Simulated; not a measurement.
A trial structure of Sc2GaAs3 was built thus: species swapped into a database cell of MnAl2Cr3 (P4mm, No. 99), with Ga on the Mn sites, Sc on the Al sites and As on the Cr sites. Lengths were set from tabulated atomic sizes, so they are only a guess.

```cif
data_structure
_symmetry_space_group_name_H-M 'P4mm'
_symmetry_Int_Tables_number 99
_cell_length_a 3.5742
_cell_length_b 3.5742
_cell_length_c 10.3162
_cell_angle_alpha 90.000
_cell_angle_beta 90.000
_cell_angle_gamma 90.000
_cell_volume 131.79
loop_
_atom_site_label
_atom_site_type_symbol
_atom_site_symmetry_multiplicity
_atom_site_Wyckoff_symbol
_atom_site_fract_x
_atom_site_fract_y
_atom_site_fract_z
_atom_site_occupancy
Sc1 Sc 1 a 0.00000 0.00000 0.99994 1
Sc2 Sc 1 b 0.50000 0.50000 0.50158 1
Ga1 Ga 1 b 0.50000 0.50000 0.17134 1
As1 As 1 a 0.00000 0.00000 0.67469 1
As2 As 1 a 0.00000 0.00000 0.32747 1
As3 As 1 b 0.50000 0.50000 0.82498 1
```

All numbers below come from DFT PBE, scalar-relativistic, plane waves, PAW. Cutoff 420 eV, Gaussian smearing, Γ-centred meshes. Cell and atoms relax first on a coarse mesh, the cell is then made exact in the group found at 0.06 to 0.08 Å, and last on a converged mesh; the steps can't lower the symmetry of their start. No spin polarisation.

A guess keeps its type if space group and coordination stay and the shape of the cell changes little (axis ratios within about 15 %, angles within 6°); the volume may change.

**Question.** Does it keep its structure type, or change into something else?

**Answer.** It doesn't keep its type. The symmetry stays P4mm (No. 99). The volume per atom grows by 9.9 %, from 22.0 to 24.1 Å³. The shortest distance goes from 2.96 Å (As–As) to 2.61 Å (Ga–As). The ratio c/a of the conventional cell changes by a factor of 0.93. Counting neighbours within 15 % of an atom's shortest distance, the start has As 9, Ga 9, Sc 10 and the end As 5/6, Ga 5, Sc 5/6. In detail, at the end around Sc on its first site lie 4 As at 2.67 Å and 2 As at 2.89–2.94 Å; around Ga lie 5 As at 2.61–2.70 Å; As on its first site has 4 Sc at 2.68 Å and 1 Sc at 2.94 Å; 3 more sites not described.

```cif
data_structure
_symmetry_space_group_name_H-M 'P4mm'
_symmetry_Int_Tables_number 99
_cell_length_a 3.7787
_cell_length_b 3.7787
_cell_length_c 10.1393
_cell_angle_alpha 90.000
_cell_angle_beta 90.000
_cell_angle_gamma 90.000
_cell_volume 144.77
loop_
_atom_site_label
_atom_site_type_symbol
_atom_site_symmetry_multiplicity
_atom_site_Wyckoff_symbol
_atom_site_fract_x
_atom_site_fract_y
_atom_site_fract_z
_atom_site_occupancy
Sc1 Sc 1 a 0.00000 0.00000 0.92462 1
Sc2 Sc 1 b 0.50000 0.50000 0.64894 1
Ga1 Ga 1 b 0.50000 0.50000 0.16961 1
As1 As 1 a 0.00000 0.00000 0.63475 1
As2 As 1 a 0.00000 0.00000 0.20992 1
As3 As 1 b 0.50000 0.50000 0.91216 1
```

Energies over the elements count from the elements' standard structures at the same level, with no fitted energy shifts.

**Question.** At what energy does it end?

**Answer.** −0.75 eV/atom.

The last run used an 8×8×4 mesh (in the run's order of axes) for its 6-atom cell and Gaussian smearing of 0.10 eV. Weakly bound directions are ill-defined at this level, which has no dispersion term. The reference form of As is held partly by dispersion forces, which this level lacks. A structure relaxed within its symmetry needn't be a true minimum. Another cell of the same search, in I4/mmm, lies 93 meV/atom lower, so this cell isn't the stable form at this level.

In counts of neighbours, a slash parts the counts of unlike sites.

Wall time of the runs with 6 atoms in the input, where recorded: PBE single point, 31 s; PBE cell relaxation (4 runs), 1.7 to 8 min each. They ran on one thread of Intel Xeon Platinum 8375C (Ice Lake). Launch command: `dft run input.yaml --threads 1 --pin off --max-ram 2560MiB --backend cpu --events-out ev --progress --plain --runs-dir out`. The times give a sense of scale, and aren't a controlled comparison. The hosts were shared with other jobs. The program was a development build.
